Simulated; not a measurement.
The calculation used an electronic-structure code, DFT PBE, scalar-relativistic, plane waves, PAW. All cells share a 420 eV cutoff and Γ-centred k meshes spaced at most about 0.3 Å⁻¹ (about 0.25 or finer for metals, 2π included). No spin polarisation.

Temperature and zero-point effects are left out.

Two relaxed structures of Ca₂ZrN₂:

A.

```xyz
10
Lattice="3.3409 0.0000 0.0000 -1.6704 2.8933 0.0000 0.0000 0.0000 18.1988" Properties=species:S:1:pos:R:3 pbc="T T T"
Ca    0.0000    1.9288   16.3541
Ca    1.6704    0.9644    7.2547
Ca    0.0000    1.9288   10.9441
Ca    1.6704    0.9644    1.8447
Zr    0.0000    0.0000    4.5497
Zr    0.0000    0.0000   13.6491
N     0.0000    1.9288    3.2047
N     1.6704    0.9644   12.3041
N     0.0000    1.9288    5.8947
N     1.6704    0.9644   14.9941
```

B.

```xyz
5
Lattice="3.3642 0.0000 0.0000 -1.6821 2.9135 0.0000 0.0000 0.0000 8.8972" Properties=species:S:1:pos:R:3 pbc="T T T"
Ca    1.6821    0.9712    6.1991
Ca    0.0000    1.9423    2.6981
Zr    0.0000    0.0000    0.0000
N     1.6821    0.9712    1.2512
N     0.0000    1.9423    7.6460
```

Question: Which would you expect to be lower, and how large is the difference?

Answer: B is lower, by 103 meV/atom. A has space group P6_3/mmc (No. 194), 17.6 Å³/atom and no gap on its mesh; B has space group P-3m1 (No. 164), 17.4 Å³/atom and no gap. Counting N atoms around Ca and Zr (those within 1.25 times the shortest such distance or 1.15 times the sum of covalent radii), A and B both have Ca 3, Zr 6. Both come from invented guesses.

Cells relaxed within their symmetry can be saddle points.
